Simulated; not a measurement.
`C[SiH2]C(F)(F)F` + NH₃ → `C[SiH2]N` + `FC(F)F` at 400 K and 1 bar (ligand exchange at the Si–C bond).

Gas-phase electronic energies from the program, PBE0-D4/def2-TZVP geometries. CCSD(T)/CBS is the MP2 limit (def2-TZVPP, def2-QZVPP) plus CCSD(T) − MP2 in def2-TZVPP, frozen cores. This one scheme is used for every species. Each species was taken in one conformer, which may not be the lowest.

| species | CCSD(T)/CBS energy (Eh) | H − E (kJ/mol) | S (J/(mol·K)) |
| --- | --- | --- | --- |
| `C[SiH2]C(F)(F)F` | -667.57559 | 214.2 | 398.8 |
| NH₃ | -56.50880 | 104.2 | 203.1 |
| `C[SiH2]N` | -386.08232 | 236.0 | 334.0 |
| `FC(F)F` | -338.02896 | 84.0 | 275.7 |

H − E and S are ideal-gas, rigid-rotor, harmonic terms from PBE0-D4/def2-TZVP, for one conformer and one mirror image of each species. 1 Eh = 2625.50 kJ/mol, R = 8.31446 J/(mol·K).

Problem. By hand: ΔE, ΔH, ΔS and ΔG.

Solution. ΔE = (-386.08232) + (-338.02896) − (-667.57559) − (-56.50880) = -0.02689 Eh = -70.6 kJ/mol. Δ(H − E) = 236.0 + 84.0 − 214.2 − 104.2 = 1.6, so ΔH = -69.0 kJ/mol. ΔS = 334.0 + 275.7 − 398.8 − 203.1 = 7.8 J/(mol·K). ΔG = -69.0 − 400 × (7.8)/1000 = -72.1 kJ/mol.

Problem. By hand: the equilibrium constant, and the temperature at which ΔG would vanish if ΔH and ΔS stayed fixed.

Solution. log₁₀ K = −ΔG/(RT ln 10) = 9.4. ΔH and −TΔS have one sign here, so there is no such temperature.

The number of gas molecules stays the same, so ΔS is small and ΔH decides. A doubt of 5 kJ/mol in ΔE shifts log₁₀ K by 0.7 here. Other conformers and mirror images would add mixing entropy, several J/(mol·K) or more a flexible species. Modes under 60 cm⁻¹, often nearly free rotors, make the harmonic entropy too high. These are equilibria of isolated gas molecules and say nothing of rates. Largest T1 diagnostic: 0.012 (customary marks: 0.02 for closed shells, 0.045 for open ones).

ΔS is within the doubt of such terms, so its sign, and with it that verdict, could turn.

Wall times of runs on species here (4 to 11 atoms): PBE0-D4/def2-TZVPP single point (4 runs), 0.46 to 3.3 s each; PBE0-D4/def2-TZVP relaxation (4 runs), 2.4 to 26 s each; MP2/def2-QZVPP single point (2 runs), 18 to 26 s each; CCSD(T)/def2-TZVPP single point (4 runs), 1.6 s to 5.7 min each; CCSD(T)/def2-QZVPP single point (2 runs), 10 to 44 s each; PBE0-D4/def2-TZVP vibrational analysis (4 runs), 7.5 s to 3.1 min each. They ran on 2 to 4 threads of various AMD EPYC and Arm Neoverse processors (where recorded). Some hosts were shared with other jobs. The program was a development build.
